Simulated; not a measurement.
Method: DFT PBE, scalar-relativistic, plane waves, PAW. Cutoff 420 eV, Γ-centred meshes of about 0.25 Å⁻¹ or finer for metals and 0.3 Å⁻¹ for insulators (2π included), Gaussian smearing. No spin polarisation.

All energies are static (0 K, no zero-point motion).

Two forms of TaGe3W2 were relaxed alike.

A.

```cif
data_structure
_symmetry_space_group_name_H-M 'P4/mmm'
_symmetry_Int_Tables_number 123
_cell_length_a 3.1542
_cell_length_b 3.1542
_cell_length_c 9.5389
_cell_angle_alpha 90.000
_cell_angle_beta 90.000
_cell_angle_gamma 90.000
_cell_volume 94.91
loop_
_atom_site_label
_atom_site_type_symbol
_atom_site_symmetry_multiplicity
_atom_site_Wyckoff_symbol
_atom_site_fract_x
_atom_site_fract_y
_atom_site_fract_z
_atom_site_occupancy
Ta1 Ta 1 a 0.00000 0.00000 0.00000 1
Ge1 Ge 2 h 0.50000 0.50000 0.18083 1
Ge2 Ge 1 d 0.50000 0.50000 0.50000 1
W1 W 2 g 0.00000 0.00000 0.33580 1
```

B.

```cif
data_structure
_symmetry_space_group_name_H-M 'P4mm'
_symmetry_Int_Tables_number 99
_cell_length_a 3.5343
_cell_length_b 3.5343
_cell_length_c 8.0786
_cell_angle_alpha 90.000
_cell_angle_beta 90.000
_cell_angle_gamma 90.000
_cell_volume 100.91
loop_
_atom_site_label
_atom_site_type_symbol
_atom_site_symmetry_multiplicity
_atom_site_Wyckoff_symbol
_atom_site_fract_x
_atom_site_fract_y
_atom_site_fract_z
_atom_site_occupancy
Ta1 Ta 1 a 0.00000 0.00000 0.59354 1
Ge1 Ge 2 c 0.50000 0.00000 0.00317 1
Ge2 Ge 1 b 0.50000 0.50000 0.40188 1
W1 W 1 b 0.50000 0.50000 0.74728 1
W2 W 1 a 0.00000 0.00000 0.25096 1
```

Problem. Which would you expect to be lower, and how large is the difference?

Solution. They are level within the accuracy (2 meV/atom apart, with A the lower in these runs). A has space group P4/mmm (No. 123), 15.8 Å³/atom and no gap on its mesh; B has space group P4mm (No. 99), 16.8 Å³/atom and no gap. Counting Ge atoms around Ta and W (those within 1.25 times the shortest such distance or 1.15 times the sum of covalent radii; a slash parts the counts of unlike sites), A has Ta 8, W 8 and B has Ta 4, W 5/8. B holds Ge–Ge nets (shortest 2.50 Å); in A the shortest Ge–Ge distance is 3.04 Å. Even the lower one lies +0.26 eV/atom against the reference forms of the elements (uncorrected), so neither is stable at this level. Both come from trial cells of a structure search, whose lowest cell (P6_3/mcm, 16.3 Å³/atom) lies 147 meV/atom below the lower of the two.

The k mesh leaves some 4 meV/atom of noise in the energy of each metallic cell. Spin–orbit coupling, which can matter for Ta and W, is left out. Cells relaxed within their symmetry can be saddle points. Some candidate types were left out of the draw beforehand, so a known form may be missing.

Cost: 3 of the runs behind this (PBE cell relaxation; inputs of 6 to 12 atoms) took 64 to 78 s of wall time each, on one thread of Intel Xeon 6975P-C (Granite Rapids). Launch command: `dft run input.yaml --threads 1 --pin off --max-ram 2560MiB --backend cpu --events-out ev --progress --plain --runs-dir out`. The hosts were shared, and the program was a development build.
